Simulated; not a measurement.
Computed with an electronic-structure code, DFT PBE, scalar-relativistic, plane waves, PAW. All cells share a 420 eV cutoff and Γ-centred k meshes spaced at most about 0.3 Å⁻¹ (about 0.25 or finer for metals, 2π included). No spin polarisation.

Temperature and zero-point effects are left out.

Two forms of MgZn3Te4 were relaxed alike.

A.

```cif
data_structure
_symmetry_space_group_name_H-M 'I4/mmm'
_symmetry_Int_Tables_number 139
_cell_length_a 5.8241
_cell_length_b 5.8241
_cell_length_c 11.6947
_cell_angle_alpha 90.000
_cell_angle_beta 90.000
_cell_angle_gamma 90.000
_cell_volume 396.69
loop_
_atom_site_label
_atom_site_type_symbol
_atom_site_symmetry_multiplicity
_atom_site_Wyckoff_symbol
_atom_site_fract_x
_atom_site_fract_y
_atom_site_fract_z
_atom_site_occupancy
Mg1 Mg 2 b 0.50000 0.50000 0.00000 1
Zn1 Zn 4 d 0.00000 0.50000 0.25000 1
Zn2 Zn 2 a 0.00000 0.00000 0.00000 1
Te1 Te 4 c 0.00000 0.50000 0.00000 1
Te2 Te 4 e 0.00000 0.00000 0.24430 1
```

B.

```cif
data_structure
_symmetry_space_group_name_H-M 'P-3m1'
_symmetry_Int_Tables_number 164
_cell_length_a 4.1287
_cell_length_b 4.1287
_cell_length_c 13.4694
_cell_angle_alpha 90.000
_cell_angle_beta 90.000
_cell_angle_gamma 120.000
_cell_volume 198.84
loop_
_atom_site_label
_atom_site_type_symbol
_atom_site_symmetry_multiplicity
_atom_site_Wyckoff_symbol
_atom_site_fract_x
_atom_site_fract_y
_atom_site_fract_z
_atom_site_occupancy
Mg1 Mg 1 a 0.00000 0.00000 0.00000 1
Zn1 Zn 2 c 0.00000 0.00000 0.25274 1
Zn2 Zn 1 b 0.00000 0.00000 0.50000 1
Te1 Te 2 d 0.33333 0.66667 0.13144 1
Te2 Te 2 d 0.33333 0.66667 0.62345 1
```

**Question.** Which would you expect to be lower, and how large is the difference?

**Answer.** They are level within the accuracy (2 meV/atom apart, with A the lower in these runs). A has Mg and Zn ordered on rock salt sites, space group I4/mmm (No. 139), 24.8 Å³/atom and no gap on its mesh; B has Mg and Zn ordered on nickel arsenide sites, space group P-3m1 (No. 164), 24.9 Å³/atom and no gap. Counting Te atoms around Mg and Zn (those within 1.25 times the shortest such distance or 1.15 times the sum of covalent radii), A and B both have Mg 6, Zn 6. Both come from invented guesses. The lowest form computed isn't among them: it has Mg and Zn ordered on zinc blende sites, space group P-43m (No. 215), 30.7 Å³/atom and lies 248 meV/atom below the best shown.

The k mesh leaves some 4 meV/atom of noise in the energy of each metallic cell. Spin–orbit coupling, which can matter for Te, is left out. Cells relaxed within their symmetry can be saddle points. Some structure types and database cells were kept out of the candidates from the start, so a known form may be missing.
